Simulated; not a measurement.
Method: DFT PBE, scalar-relativistic, plane waves, PAW. All cells share a 420 eV cutoff and Γ-centred k meshes spaced at most about 0.3 Å⁻¹ (about 0.25 or finer for metals, 2π included). No spin polarisation.

All energies are static (0 K, no zero-point motion).

Two relaxed structures of B₃P:

1.

```xyz
4
Lattice="1.9628 -2.4570 0.0000 1.9628 2.4570 0.0000 -1.0085 0.0000 3.7573" Properties=species:S:1:pos:R:3 pbc="T T T"
B     1.4586    1.3655    1.8787
B     2.0924   -0.1912    2.5850
B     0.8248   -0.1912    1.1723
P     1.9628   -1.2543    0.0000
```

2.

```xyz
8
Lattice="4.2563 -1.6813 0.0000 4.2563 1.6813 0.0000 -2.0776 0.0000 5.5055" Properties=species:S:1:pos:R:3 pbc="T T T"
B     5.0217   -0.1151    4.5492
B     6.0604    0.1151    1.7964
B     5.7607    0.2385    0.2065
B     4.7220   -0.2385    2.9593
B     3.4356    0.4175    3.9982
B     4.4744   -0.4175    1.2454
P     2.3877   -1.2673    3.6345
P     3.4265    1.2673    0.8817
```

Question: Which would you expect to be lower, and how large is the difference?

Answer: Cell 1 is lower, by 234 meV/atom. Cell 1 has space group C2 (No. 5), 9.1 Å³/atom and no gap on its mesh; cell 2 has space group Cc (No. 9), 9.8 Å³/atom and no gap. Counting B atoms around P (those within 1.25 times the shortest such distance or 1.15 times the sum of covalent radii; a plus sign parts nearer from farther groups), cell 1 has P 4+2 and cell 2 has P 5. Cell 1 holds B–B nets (shortest 1.75 Å); cell 2 holds B–B chains (shortest 1.62 Å). The denser one is the lower, and pressure would at first widen the difference. Even the lower one lies +0.12 eV/atom against the reference forms of the elements (uncorrected), so neither is stable at this level. Origin: cell 1, invented; cell 2, invented, then shaken at random and relaxed again.

Cells relaxed within their symmetry can be saddle points.
